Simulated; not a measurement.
The elements of this relaxed trial crystal are hidden behind letters.

```
lattice vectors (Å)
  -1.8596    1.8596    3.2470
   1.8596   -1.8596    3.2470
   1.8596    1.8596   -3.2470
fractional positions
X 0.0163 0.0163 0.0000
Z 0.4117 0.4117 0.0000
```

Method: DFT PBE, scalar-relativistic, plane waves, PAW. Plane waves to 420 eV, a 14×14×14 mesh through Γ for the 2-atom cell and 0.02 eV Gaussian smearing; no spin polarisation.

| Quantity | Value |
| --- | --- |
| Space group | I4mm (No. 107) |
| Conventional cell | a = 3.719 Å, c = 6.494 Å |
| Volume per atom | 22.46 Å³ |
| Density | 5.34 g/cm³ |
| Energy over the elements | −0.528 eV/atom |
| Gap on the 14×14×14 mesh of the 2-atom cell | 0.49 eV |

Energies are uncorrected and count from the elements' standard states at the same level.

Task: X is a d-block element of period 5 and Z is a p-block element of period 3. Which elements are they?

Result: X = Cd, Z = S, so the formula is CdS. Density times volume gives a mean mass of 5.34 × 22.46/1.6605 = 72.2 u per atom, and this set has 72.2 u. Among the elements that the hints allow, noble gases aside, only these give it. Around Cd lie 5 S at 2.57–2.72 Å; S has 5 Cd at 2.57–2.72 Å.

Kohn–Sham gaps at this level usually fall short of measured ones. A structure relaxed within its symmetry needn't be a true minimum. Another cell of the same search, in P6_3mc, lies 131 meV/atom lower, so this cell isn't the stable form at this level.

Run times: 3 of the runs behind this (PBE cell relaxation; inputs of 2 to 4 atoms) took 3.9 to 26 s of wall time each, on one thread of AMD EPYC 9R45 (Zen 5). Launch command: `dft run input.yaml --threads 1 --pin off --max-ram 2560MiB --backend cpu --events-out ev --progress --plain --runs-dir out`. The hosts were shared, so the times are rough. The program was a development build.
